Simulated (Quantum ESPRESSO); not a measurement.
# Pt2SeS (P6/mmm) in Quantum ESPRESSO: a series of runs, part 2 of 2

Quantum ESPRESSO 7.5.

**3. Phonons, vdW-DF-cx**

Contents of pw.in:

```
&CONTROL
  calculation = 'scf'
  prefix = 'pwscf'
  outdir = './tmp'
  pseudo_dir = './pseudo'
  tprnfor = .true.
  tstress = .true.
  disk_io = 'low'
/
&SYSTEM
  ibrav = 0
  celldm(1) = 8
  nat = 4
  ntyp = 3
  ecutwfc = 86
  nbnd = 39
  input_dft = 'vdw-df-cx'
  occupations = 'smearing'
  smearing = 'fd'
  degauss = 0.00367493
/
&ELECTRONS
  conv_thr = 8d-10
  electron_maxstep = 120
  mixing_beta = 0.5
/
ATOMIC_SPECIES
Pt   195.0840 Pt.upf
Se    78.9710 Se.upf
S     32.0600 S.upf
CELL_PARAMETERS alat
  1.0431143407670   0.0000000000000   0.0000000000000
 -0.5215571703835   0.9033635191589   0.0000000000000
  0.0000000000000   0.0000000000000   1.0952701936294
ATOMIC_POSITIONS crystal
Pt     0.3333333300    0.6666666700    0.0000000000
Pt     0.6666666700    0.3333333300    0.0000000000
Se     0.0000000000    0.0000000000    0.0000000000
S      0.0000000000    0.0000000000    0.5000000000
K_POINTS automatic
2 2 2 0 0 1
```

Contents of relax.in:

```
&CONTROL
  calculation = 'vc-relax'
  prefix = 'pwscf'
  outdir = './tmp'
  pseudo_dir = './pseudo'
  tprnfor = .true.
  tstress = .true.
  disk_io = 'low'
  nstep = 40
  forc_conv_thr = 0.0001
  etot_conv_thr = 1d-06
/
&SYSTEM
  ibrav = 0
  celldm(1) = 8
  nat = 4
  ntyp = 3
  ecutwfc = 86
  nbnd = 39
  input_dft = 'vdw-df-cx'
  occupations = 'smearing'
  smearing = 'fd'
  degauss = 0.00367493
/
&ELECTRONS
  conv_thr = 8d-10
  electron_maxstep = 120
  mixing_beta = 0.5
/
&IONS
  ion_dynamics = 'bfgs'
/
&CELL
  cell_dynamics = 'bfgs'
  press = 0
  press_conv_thr = 0.2
/
ATOMIC_SPECIES
Pt   195.0840 Pt.upf
Se    78.9710 Se.upf
S     32.0600 S.upf
CELL_PARAMETERS alat
  1.0431143407670   0.0000000000000   0.0000000000000
 -0.5215571703835   0.9033635191589   0.0000000000000
  0.0000000000000   0.0000000000000   1.0952701936294
ATOMIC_POSITIONS crystal
Pt     0.3333333300    0.6666666700    0.0000000000
Pt     0.6666666700    0.3333333300    0.0000000000
Se     0.0000000000    0.0000000000    0.0000000000
S      0.0000000000    0.0000000000    0.5000000000
K_POINTS automatic
2 2 2 0 0 1
```

Contents of scf2.in:

```
&CONTROL
  calculation = 'scf'
  prefix = 'pwscf'
  outdir = './tmp'
  pseudo_dir = './pseudo'
  tprnfor = .true.
  tstress = .true.
  disk_io = 'low'
/
&SYSTEM
  ibrav = 0
  celldm(1) = 8
  nat = 4
  ntyp = 3
  ecutwfc = 86
  nbnd = 39
  input_dft = 'vdw-df-cx'
  occupations = 'smearing'
  smearing = 'fd'
  degauss = 0.00367493
/
&ELECTRONS
  conv_thr = 1d-13
  electron_maxstep = 120
  mixing_beta = 0.5
  startingpot = 'file'
  startingwfc = 'file'
/
ATOMIC_SPECIES
Pt   195.0840 Pt.upf
Se    78.9710 Se.upf
S     32.0600 S.upf
CELL_PARAMETERS alat
  1.0720145438682  -0.0000000000000   0.0000000000000
 -0.5360072719341   0.9283918282163   0.0000000000000
  0.0000000000000   0.0000000000000   1.1210956746657
ATOMIC_POSITIONS crystal
Pt     0.3333333333    0.6666666667    0.0000000000
Pt     0.6666666667    0.3333333333    0.0000000000
Se     0.0000000000    0.0000000000    0.0000000000
S      0.0000000000    0.0000000000    0.5000000000
K_POINTS automatic
2 2 2 0 0 1
```

Contents of ph.in:

```
phonons of Pt2SeS
&INPUTPH
  prefix = 'pwscf'
  outdir = './tmp'
  tr2_ph = 1d-18
  fildyn = 'dyn'
  niter_ph = 90
  alpha_mix(1) = 0.4
/
0.0000000000 0.0000000000 0.0000000000
```

Contents of dynmat.in:

```
&INPUT
  fildyn = 'dyn'
  asr = 'crystal'
  filout = 'dynmat.disp'
  fileig = 'dynmat.eig'
/
```

Potentials or basis: PseudoDojo 0.4.1 SR PBE standard.

Command:

```console
> OMP_NUM_THREADS=1 mpirun -n 4 pw.x -in pw.in > pw.out
> OMP_NUM_THREADS=1 mpirun -n 4 pw.x -in relax.in > relax.out
> OMP_NUM_THREADS=1 mpirun -n 4 pw.x -in scf2.in > scf2.out
> OMP_NUM_THREADS=1 mpirun -n 4 ph.x -in ph.in > ph.out
> OMP_NUM_THREADS=1 mpirun -n 1 dynmat.x -in dynmat.in > dynmat.out
```

pw.out:

```text
This program is part of the open-source Quantum ESPRESSO suite
     for quantum simulation of materials; please cite
         "P. Giannozzi et al., J. Phys.:Condens. Matter 21 395502 (2009);
         "P. Giannozzi et al., J. Phys.:Condens. Matter 29 465901 (2017);
         "P. Giannozzi et al., J. Chem. Phys. 152 154105 (2020);
     in publications or presentations arising from this work. More details at

     IMPORTANT: XC functional enforced from input :
     Exchange-correlation= VDW-DF-CX
                           (   1   4  27   0   1   0   0)
     Any further DFT definition will be discarded
     Please, verify this is what you really want

     Message from routine setup:
     using ibrav=0 with symmetry is DISCOURAGED, use correct ibrav instead

     Subspace diagonalization in iterative solution of the eigenvalue problem:
     a serial algorithm will be used

     --------------------
     sticks:   dense  smooth     PW     G-vecs:    dense   smooth      PW
[... 229 lines left out ...]
     6.2889   6.9802   7.6375   8.6847   9.2415   9.7456  10.4726  10.8243
    11.3636  11.4110  11.7524  12.0382  12.2160  12.3825  14.3173  17.0369
    18.1560  18.9353  18.9648  22.0131  23.1299  23.7074  23.7847

     the Fermi energy is    12.3447 ev

!    total energy              =    -785.97330015 Ry
     estimated scf accuracy    <          2.5E-11 Ry
     smearing contrib. (-TS)   =      -0.00737148 Ry
     internal energy E=F+TS    =    -785.96592867 Ry

     The total energy is F=E-TS. E is the sum of the following terms:
     one-electron contribution =    -438.75610656 Ry
     hartree contribution      =     239.93336891 Ry
     xc contribution           =    -149.25400454 Ry
     ewald contribution        =    -437.88918649 Ry

     convergence has been achieved in  11 iterations

     Forces acting on atoms (cartesian axes, Ry/au):

     atom    1 type  1   force =     0.00000000    0.00000000   -0.00000000
     atom    2 type  1   force =     0.00000000   -0.00000000    0.00000000
     atom    3 type  2   force =     0.00000000    0.00000000    0.00000000
     atom    4 type  3   force =     0.00000000    0.00000000    0.00000000

     Total force =     0.000000     Total SCF correction =     0.000000

     Computing stress (Cartesian axis) and pressure

          total   stress  (Ry/bohr**3)                   (kbar)     P=      109.14
   0.00090808   0.00000000   0.00000000          133.58        0.00        0.00
   0.00000000   0.00090808   0.00000000            0.00      133.58        0.00
   0.00000000  -0.00000000   0.00040955            0.00       -0.00       60.25

=------------------------------------------------------------------------------=
   JOB DONE.
=------------------------------------------------------------------------------=
```

It took 4.6 min on 4 MPI ranks of Arm Neoverse V2, shared host; peak memory 0.56 GiB.

What came out:

```yaml
Free_energy: -10693.9176 eV
Relaxed_volume: 21.16 Å³/atom
Relaxed_cell: a = 4.538 Å, b = 4.538 Å, c = 4.746 Å, α = 90.00°, β = 90.00°, γ = 120.00°
Space_group_after_relaxing_to_0.05_Å: P6/mmm (No. 191)
Pressure_after_relaxing: 0.1 GPa
Highest_phonon_frequency_at_Γ_LO-TO_splitting_left_out: 202 cm⁻¹
Most_unstable_mode: 206i cm⁻¹
```

Step by step:
| step | energy change (eV) | largest force (eV/Å) | pressure (GPa) | volume (Å³) |
| --- | --- | --- | --- | --- |
| 1 | 0.0000 | 0.0000 | 10.91 | 78.30 |
| 2 | -0.1897 | 0.0000 | 2.37 | 82.74 |
| 3 | -0.2022 | 0.0000 | 0.51 | 84.08 |
| 4 | -0.2040 | 0.0000 | -0.03 | 84.56 |
| 5 | -0.2045 | 0.0000 | -0.10 | 84.69 |
| 6 | -0.2045 | 0.0000 | -0.03 | 84.67 |
| 7 | -0.2045 | 0.0000 | 0.00 | 84.65 |

Final structure:
```
CELL_PARAMETERS angstrom
4.53829 0.00000 0.00000
-2.26914 3.93027 0.00000
0.00000 0.00000 4.74607
ATOMIC_POSITIONS crystal
Pt 0.33333 0.66667 0.00000
Pt 0.66667 0.33333 0.00000
Se 0.00000 0.00000 0.00000
S 0.00000 0.00000 0.50000
```

Levels at points of the mesh, in eV from the valence-band top:
```
           k point  band 25  band 26  band 27  band 28  band 29  band 30  band 31  band 32
(0.00, 0.00, 0.25)    -1.48    -1.41    -0.42     0.00     0.00     3.25     3.25     3.69
```

Phonon frequencies in cm⁻¹ (negative: imaginary):
```csv
q point,frequencies
"(0.000, 0.000, 0.000)",-206 -206 -103 10 17 17 36 171 171 198 198 202
```

Optical modes at Γ, degenerate ones joined, polar ones without the macroscopic field:
| cm⁻¹ | components | symmetry | active in |
| --- | --- | --- | --- |
| 205i | 2 | E1u | IR |
| 103i | 1 | B1g | silent |
| 25 | 1 | A2u | IR |
| 170 | 2 | E1u | IR |
| 198 | 2 | E2g | Raman |
| 203 | 1 | A2u | IR |

Caveat: the k mesh is coarse (spacing up to 0.82 Å⁻¹), so the values aren't converged; the mesh is thin for the phonons of a metal; the potentials were made for another functional, which shifts forces and pressure; some modes are imaginary.
